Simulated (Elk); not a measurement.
Band table of a virtual crystal with nuclear charges 23.22

```
cell (Å)
  0.0000 1.8710 1.8710
  1.8710 0.0000 1.8710
  1.8710 1.8710 0.0000
atom  nuclear charge  fractional position
  1  23.22  0.0000 0.0000 0.0000
```

This is a prototype cell at a chosen volume, and whether it is the ground state is a separate question.

Computed with Elk 11.2.3 (with local patches); functional PBE, scalar-relativistic. Settings: a Γ-centred 18×18×18 k mesh, Fermi–Dirac smearing of 0.082 eV, R·Kmax = 7.5, lmax = 8, sphere radii Z=23.22 2.31 bohr, no spin polarisation. Methods: all-electron APW+lo with Dirac cores.

This run: fcc structure.

Fractional nuclear charges stand for the mean of neighbouring elements (virtual-crystal approximation).

Elk's basis wasn't converged run by run.

Path points, in fractions of the reciprocal vectors: Γ (0.000, 0.000, 0.000), X (0.500, 0.000, 0.500), U (0.625, 0.250, 0.625), K (0.375, 0.375, 0.750), L (0.500, 0.500, 0.500), W (0.500, 0.250, 0.750). The distance column jumps between branches of the path. Levels in eV from the Fermi level; bands 5 to 10, counted from the lowest band of the run. The gap is zero.

```
# k(1/Å) point b5 b6 b7 b8 b9 b10
0.000 Γ -7.07 0.01 0.01 0.01 1.82 1.82
0.240 - -6.81 -0.17 0.12 0.12 1.65 1.87
0.480 - -6.06 -0.64 0.46 0.46 1.20 2.03
0.720 - -5.00 -1.26 0.69 1.01 1.01 2.26
0.959 - -3.99 -1.89 0.56 1.71 1.71 2.52
1.199 - -3.59 -2.41 1.38 2.47 2.47 2.77
1.439 - -3.66 -2.74 2.79 2.96 3.11 3.11
1.679 X -3.74 -2.86 3.02 3.36 3.36 3.56
1.877 - -3.61 -2.77 2.18 2.86 3.31 4.87
2.075 - -3.26 -2.51 1.09 2.46 3.16 6.41
2.273 U -2.76 -2.16 0.19 1.97 2.89 8.05
3.301 K -2.76 -2.16 0.19 1.97 2.89 8.05
3.524 - -2.11 -1.91 -0.56 1.45 2.51 7.13
3.746 - -2.16 -1.36 -1.02 1.09 2.05 5.45
3.969 - -2.94 -1.19 -0.66 0.93 1.55 4.15
4.191 - -4.06 -1.10 -0.08 0.98 1.06 3.09
4.414 - -5.22 -0.81 0.27 0.63 1.21 2.31
4.637 - -6.20 -0.43 0.28 0.29 1.48 1.91
4.859 - -6.84 -0.12 0.08 0.10 1.72 1.82
5.082 Γ -7.07 0.01 0.01 0.01 1.82 1.82
5.324 - -6.80 -0.13 0.10 0.10 1.77 1.77
5.567 - -6.05 -0.45 0.28 0.28 1.71 1.71
5.809 - -5.00 -0.71 0.30 0.30 1.93 1.93
6.051 - -4.05 -0.52 0.14 0.14 2.41 2.41
6.294 - -3.63 -0.04 -0.04 0.29 2.86 2.86
6.536 L -3.55 -0.11 -0.11 0.83 3.04 3.04
6.734 - -3.40 -0.34 0.01 0.54 3.02 3.56
6.932 - -2.99 -0.91 0.07 0.35 2.96 4.67
7.130 - -2.43 -1.55 -0.40 0.85 2.89 5.97
7.328 - -2.07 -1.83 -0.80 1.33 2.93 7.39
7.525 - -2.41 -1.36 -1.07 1.52 3.19 8.81
7.723 W -2.52 -1.17 -1.17 1.51 3.35 9.70
7.933 - -2.75 -1.90 -0.25 1.80 3.36 8.09
8.143 - -3.21 -2.43 0.84 2.36 3.36 6.49
8.353 - -3.59 -2.76 2.08 2.84 3.36 4.94
8.563 X -3.74 -2.86 3.02 3.36 3.36 3.56
```

Time and hardware: the Elk run behind this took 20 s of wall time on one thread of Arm Neoverse V1. Command: `OMP_NUM_THREADS=1 elk`. The host was shared with other jobs, which can slow a run.
